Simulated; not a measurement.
## Settings compared: Cu₂SnHgS₄

Launch command:

```bash
dft run input.yaml --threads 1 --pin off --max-ram 2560MiB --backend cpu --events-out ev --progress --plain --runs-dir out
```

Input:

```yaml
crystal:
  lattice:
    - [0.048626, 5.676175, -0.056812]
    - [5.66849, 0.048626, -0.020124]
    - [2.878141, 2.917687, -5.583454]
  atoms:
    - { symbol: Hg, position: [0.993019, 0.988305, 0.005208] }
    - { symbol: Sn, position: [0.513271, 0.507054, 0.997676] }
    - { symbol: Cu, position: [0.245456, 0.741348, 0.502278] }
    - { symbol: Cu, position: [0.760942, 0.257916, 0.490235] }
    - { symbol: S, position: [0.59929, 0.595705, 0.278537] }
    - { symbol: S, position: [0.391593, 0.872423, 0.728765] }
    - { symbol: S, position: [0.121947, 0.119846, 0.270102] }
    - { symbol: S, position: [0.881868, 0.412098, 0.7184] }
kpoints:
  mp_grid: { grid: [4, 4, 3], shift: [0.0, 0.0, 0.5] }
magnetization:
  spin_polarized: true
scf:
  occupations: { method: fermi_dirac }
hamiltonian:
  pseudopotentials: { kind: paw }
  xc: r2scan
basis:
  ecutwfc: 500
output:
  forces: true
  stress: true
  eigenvalues: true
```

Origin of the cell: a strained cell with displaced atoms, so it need not be a known compound.

The smearing width isn't typed, so it takes its default of 0.1 eV.

Output of this run (shortened):

```
SCF iter   1: F=—  HF=-36755.227404 eV  Δρ=1.63e-2  dr2=2.16e0  dr2_τ=1.62e-2  dr2_m=0.00e0  M=0.000 μB ∫|m|=0.000 μB
SCF iter   2: F=—  HF=-36751.497499 eV  Δρ=5.91e-2  dr2=4.83e0  dr2_τ=3.33e-2  dr2_m=1.67e0  M=3.293 μB ∫|m|=3.315 μB
SCF iter   3: F=—  HF=-36754.632540 eV  Δρ=3.34e-2  dr2=9.28e-1  dr2_τ=2.40e-2  dr2_m=1.28e0  M=0.050 μB ∫|m|=0.499 μB  defer=103
SCF iter   4: F=—  HF=-36754.839356 eV  Δρ=2.33e-2  dr2=6.35e-1  dr2_τ=6.15e-3  dr2_m=7.14e-1  M=0.018 μB ∫|m|=0.316 μB  defer=85
SCF iter   5: F=—  HF=-36755.314013 eV  Δρ=1.69e-2  dr2=1.17e0  dr2_τ=1.96e-3  dr2_m=8.47e-4  M=-0.001 μB ∫|m|=0.046 μB  defer=85
[… 6 lines left out …]
SCF iter  12: F=—  HF=-36755.098442 eV  Δρ=2.01e-4  dr2=1.87e-4  dr2_τ=2.60e-7  dr2_m=0.00e0  M=0.000 μB ∫|m|=0.000 μB  defer=50  recentre
SCF iter  13: F=—  HF=-36755.098406 eV  Δρ=3.75e-5  dr2=9.67e-6  dr2_τ=3.56e-8  dr2_m=0.00e0  M=0.000 μB ∫|m|=0.000 μB  defer=50
SCF iter  14: F=—  HF=-36755.098407 eV  Δρ=1.14e-5  dr2=1.28e-6  dr2_τ=2.30e-9  dr2_m=0.00e0  M=0.000 μB ∫|m|=0.000 μB  defer=50
SCF iter  15: F=—  HF=-36755.098407 eV  Δρ=3.42e-6  dr2=1.70e-7  dr2_τ=5.65e-10  dr2_m=0.00e0  M=0.000 μB ∫|m|=0.000 μB  defer=50
SCF iter  16: F=-36755.098407 eV  HF=-36755.098407 eV  Δρ=3.15e-6  dr2=6.97e-8  dr2_τ=1.65e-10  dr2_m=0.00e0  M=0.000 μB ∫|m|=0.000 μB
SCF 1 converged in 16 iterations: F = -36755.098407 eV  dr2 = 6.97e-8
SCF converged after 16 iterations
Magnetization: 0.0000 μB (48.0000 up, 48.0000 down)
Absolute magnetization: 0.0000 μB (∫|ρ↑−ρ↓|)
Spin contamination: 0.0000 ħ² per cell (⟨S²⟩ above its minimum at these occupations)
Per-site moments (μB) at R_I (Å): [(0.0, 1.049809), (0.0, 0.988775), (0.0, 0.930088), (0.0, 0.957148), (0.0, 0.957970), (0.0, 0.996214), (0.0, 0.957148), (0.0, 0.930088)]
Free energy (F): -36755.098407 eV
Harris-Foulkes:  -36755.098407 eV  (|F-HF|=6.49e-8)
Internal energy: -36755.093209 eV  (E = F + TS)
E sigma→0 (E₀):  -36755.095808 eV
Entropy (-TS):   -0.005198 eV (-0.650 meV/atom)
Fermi energy:    8.168657 eV
--- Per-component energies (eV) ---
  E_band       = -1729.980644
  E_kinetic    = 1810.931830
  E_local      = -16504.067750  (includes V_loc(G=0)·N_el)
  E_nonlocal   = 968.341939
  E_hartree    = 7404.819062
  E_xc         = -1109.640466
  E_vxc        = -1010.265491  (∫ρ·V_xc dr)
  E_paw        = -19947.066147  (= ΣΔE_a)
  E_vpaw       = -1865.838769  (= ΣTr[D̂ρ^β])
  E_aug_tail   = 0.000681  (compensation charges beyond the density's cutoff)
  E_vtau       = 61.249483  (kinetic-family band-sum trace: ∫τ·v_τ [+ j·A + Jᵃ·Aᵃ] dr)
  E_ewald      = -9377.957467
  E_core_change = -0.454891  (= ΣΔE_core)
  E_smearing   = -0.005198  (= −TS)
[… 6 lines left out …]
  atom   4  Cu    -0.089587    -0.005538    -0.139095
  atom   5  S      0.138673     0.017005    -0.350648
  atom   6  S      0.054171     0.200894     0.462380
  atom   7  S      0.282336     0.348842    -0.071867
  atom   8  S     -0.734045     0.081958     0.206370
  max |Σ_I F_I| component: 7.49e-6 eV/Å
--- Stress (GPa, compression-positive) ---
       -2.397951      -0.840504      -0.351540
       -0.840504      -2.453601       1.130622
       -0.351540       1.130622      -2.051738
  P = ⅓ Tr σ = -2.3011 GPa (-23.011 kbar)
```

The same input was run again with these changes:

1. `scf.n_extra_bands` default → 4; `accuracy` default → high
2. `kpoints.mp_grid.shift` [0.0, 0.0, 0.5] → [0.5, 0.5, 0.5]
3. `basis.ecutwfc` 500 → "14.7 Ry"; `scf.initial_density.chi_scale` default → 0.0
4. `kpoints.mp_grid.grid` [4, 4, 3] → [1, 1, 1]; `scf.max_iter` default → 75

```json
{"run": "base", "end": "converged", "SCF iterations": "16", "P (GPa)": "-2.30", "max force component (eV/Å)": "0.812", "gap on mesh (eV)": "0.71", "moment (μB)": "0.00", "ΔE(σ→0) (meV/atom)": "0"}
{"run": "1", "end": "converged", "SCF iterations": "20", "P (GPa)": "-2.30", "max force component (eV/Å)": "0.812", "gap on mesh (eV)": "0.71", "moment (μB)": "0.00", "ΔE(σ→0) (meV/atom)": "-0.01"}
{"run": "2", "end": "converged", "SCF iterations": "16", "P (GPa)": "-2.29", "max force component (eV/Å)": "0.813", "gap on mesh (eV)": "0.71", "moment (μB)": "0.00", "ΔE(σ→0) (meV/atom)": "0.46"}
{"run": "3", "end": "converged", "SCF iterations": "13", "P (GPa)": "-1.41", "max force component (eV/Å)": "0.842", "gap on mesh (eV)": "1.27", "moment (μB)": "0.00", "ΔE(σ→0) (meV/atom)": "5821.93"}
{"run": "4", "end": "converged", "SCF iterations": "16", "P (GPa)": "-1.11", "max force component (eV/Å)": "0.920", "gap on mesh (eV)": "2.45", "moment (μB)": "0.00", "ΔE(σ→0) (meV/atom)": "50.28"}
```

Energies are compared only where functional, datasets, charge and starting cell are the same.

Not properties of the system: run 3 (too coarse or loose: `basis.ecutwfc` = "14.7 Ry"), run 4 (one k-point for a small cell).

Caveats of the base run: no spin-orbit coupling, though heavy elements are present; spin is on but no moment was typed.

Run 3: the cutoff lies below the datasets' advice.

The base run took 120 s on 1 thread of Intel(R) Xeon(R) Platinum 8259CL CPU @ 2.50GHz (Skylake/Cascade Lake), on a shared host, peak memory 1.2 GiB, from the program's own first density.
